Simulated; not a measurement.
# Structure search for ScIn3As2

Level of theory: DFT PBE, scalar-relativistic, plane waves, PAW. Settings: cutoff 420 eV, Γ-centred meshes spaced at most about 0.3 Å⁻¹, and about 0.25 Å⁻¹ or finer for metals (2π included), Gaussian smearing. Spin is collinear in cells that carry moments; the others ran without spin or lost their moments.

Energies over the elements count from the elements' standard structures at the same level, with no fitted energy shifts.

Temperature and zero-point effects are left out. Only the structures computed here compete, so a lower one can exist. The reference form of As is held partly by dispersion forces, which this level lacks. Another magnetic order may lie lower.

Invented guesses were relaxed alike, and ends that match in structure, energy and magnetic state were merged. ΔE counts from the first row. Coordination counts As atoms around In and Sc (those within 1.25 times the shortest such distance or 1.15 times the sum of covalent radii; a plus sign parts nearer from farther groups; the shortest distance is added where it is long for a bond; a slash parts the counts of unlike sites). The ends were matched against large subsets of the Crystallography Open Database and the Materials Project, so a missing match doesn't prove that a structure is unreported.

| # | reached from | type and space group | atoms | Å³/atom | coordination | ΔE (meV/atom) | gap on mesh (eV) | moments | in databases |
| --- | --- | --- | --- | --- | --- | --- | --- | --- | --- |
| 1 | ErCo3Ge2 type (P6mm) | P6mm (No. 183) | 6 | 25.0 | Sc 6, In 4 from 3.1 Å | 0 | 0.00 | none | no match |
| 2 | random cell | P6/mmm (No. 191) | 6 | 24.8 | Sc 6, In 4 | 15 | 0.00 | none | no match |
| 3 | Li2BiO3 type (Cmmm) | Cmmm (No. 65) | 6 | 27.4 | Sc 8 from 4.1 Å, In 1+2/4 | 25 | 0.00 | none | no match |
| 4 | random cell | P4/mmm (No. 123) | 6 | 43.5 | Sc 8 from 4.3 Å, In 2/4 from 3.2 Å | 387 | 0.00 | none | no match |
| 5 | random cell | P6/mmm (No. 191) | 6 | 40.4 | Sc 12 from 6.5 Å, In 6/6 from 4.0 Å | 718 | 0.00 | parallel, 0.6 μB | no match |

The lowest: Space group P6mm (No. 183), hexagonal, a = 5.703 Å, c = 5.328 Å. Sc has 6 As at 3.37 Å and 6 In at 3.43 Å; In is surrounded by 4 In at 2.85 Å, 4 As at 3.10–3.17 Å and 2 Sc at 3.43 Å; As has 6 In at 3.10–3.17 Å, 3 As at 3.29 Å and 3 Sc at 3.37 Å. Its energy over the elements is +0.13 eV/atom. The separate elements lie lower, so it is unstable against them. An observed structure of this formula, if there is one, may be missing.

```xyz
6
Lattice="5.7034 0.0000 0.0000 -2.8517 4.9393 0.0000 0.0000 0.0000 5.3283" Properties=species:S:1:pos:R:3 pbc="T T T"
Sc    0.0000    0.0000    4.4376
In    1.4258    2.4696    2.5317
In    2.8517    0.0000    2.5317
In   -1.4258    2.4696    2.5317
As    2.8517    1.6464    5.1562
As    0.0000    3.2928    5.1562
```

The second: Space group P6/mmm (No. 191), hexagonal, a = 5.764 Å, c = 5.179 Å. Sc is surrounded by 6 As at 3.33 Å; In is surrounded by 4 In at 2.88 Å and 4 As at 3.08 Å; As has 6 In at 3.08 Å, 3 As at 3.33 Å and 3 Sc at 3.33 Å. Counting As atoms around In and Sc, the first has Sc 6, In 4 from 3.1 Å and the second has Sc 6, In 4. Cells relaxed within their symmetry can be saddle points.

```
Sc In As
1.0
     5.76364    0.00000    0.00000
    -2.88182    4.99146    0.00000
     0.00000    0.00000    5.17895
Sc In As
1 3 2
Direct
  0.00000 0.00000 0.50000
  0.50000 0.00000 0.00000
  0.00000 0.50000 0.00000
  0.50000 0.50000 0.00000
  0.33333 0.66667 0.50000
  0.66667 0.33333 0.50000
```

Some structure types and database cells were kept out of the candidates from the start, so a known form may be missing.
